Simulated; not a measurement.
Equation of state of phosphorus, omega (AlB2-type)

These are results of an electronic-structure code, DFT, RPBE, plane waves (420 eV) with PAW, scalar-relativistic, not measurements. (PAW data from PBE, frozen cores regenerated.)

The cell is scaled uniformly from the relaxed one, with fractional coordinates and shape fixed. Energies are extrapolated to zero smearing, pressures are those at the given smearing. Magnetic state: spin not included.

| V (Å³/atom) | E − E₀ (meV/atom) | P (GPa) |
| --- | --- | --- |
| 12.853 | 71.5 | 14.87 |
| 13.438 | 28.7 | 8.85 |
| 14.022 | 6.1 | 3.89 |
| 14.606 | 0.0 | -0.15 |
| 15.190 | 7.3 | -3.43 |
| 15.774 | 25.3 | -6.09 |
| 16.359 | 52.1 | -8.22 |

(1) Fit a third-order Birch-Murnaghan equation.

Results:

(1) V₀ = 14.56 Å³/atom, B₀ = 92 GPa, B₀′ = 4.2.

Cost: 7 timed runs behind this (RPBE equation of state; inputs of 3 atoms) took 1.1 to 1.8 s of wall time each (median 1.3 s), on 2 threads (processor not recorded). The program was a development build.
